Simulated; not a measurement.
# BAs: a single-point run

The task is a single-point run on BAs. The structure is shown as the input types it. The cell is built on a prototype (CsCl type) and needn't be the phase found in nature.

Computed with an electronic-structure code (density functional or hybrid calculation with the settings of its input, plane waves, unless a step's input says otherwise).

12 further runs of the same task are left out: 7 for a known fault of the program, 3 that didn't finish, 2 set aside as unsound or not needed.

### 1 The structure to begin with

The structure is cubic, space group Pm-3m (No. 221). The conventional cell has a = 2.925 Å, b = 2.925 Å, c = 2.925 Å, α = 90.00°, β = 90.00°, γ = 90.00°. Around B (site symmetry m-3m) lie 8 As at 2.53 Å. As (site symmetry m-3m) has 8 B at 2.53 Å as nearest neighbours.

As a file:

```xyz
2
Lattice="2.9252 0.0000 0.0000 0.0000 2.9252 0.0000 0.0000 0.0000 2.9252" Properties=species:S:1:pos:R:3 pbc="T T T"
B     0.0000    0.0000    0.0000
As    1.4626    1.4626    1.4626
```

### 2 Running it

input.yaml

```yaml
crystal:
  lattice:
    - [2.9251576732, 0.0, 0.0]
    - [0.0, 2.9251576732, 0.0]
    - [0.0, 0.0, 2.9251576732]
  atoms:
    - { symbol: B, position: [0.0, 0.0, 0.0] }
    - { symbol: As, position: [0.5, 0.5, 0.5] }
kpoints:
  mp_grid: { grid: [4, 4, 4] }
hamiltonian:
  xc: { exchange: pbe, correlation: pbe, exx: { coeff: 1.5, omega: 0.1 } }
scf:
  occupations: { method: fermi_dirac, width: 0.02 }
  n_extra_bands: 4
output:
  forces: true
  stress: true
  eigenvalues: true
```

Launch:

```sh
dft run input.yaml --threads 4 --pin off --max-ram 3686MiB --backend cpu --events-out ev --progress --plain --runs-dir out
```

Standard output:

```text
Error: invalid value for `hamiltonian.xc.exx.coeff`: must be finite and in (0, 1]; got 1.5
```

Run time: 0.02 s. Hardware: 4 threads, shared host; peak memory 0.05 GiB.

### 3 Reading the log

The program refused the input before any cycle. Its message: «invalid value for `hamiltonian.xc.exx.coeff`: must be finite and in (0, 1]; got 1.5»

The program checks this value's range before starting, and it fails the check.

The cure: set an allowed value.

### 4 Outcome

| quantity | value |
| --- | --- |
| ending | refused |
| cause | value out of range |

No usable result came of this input.
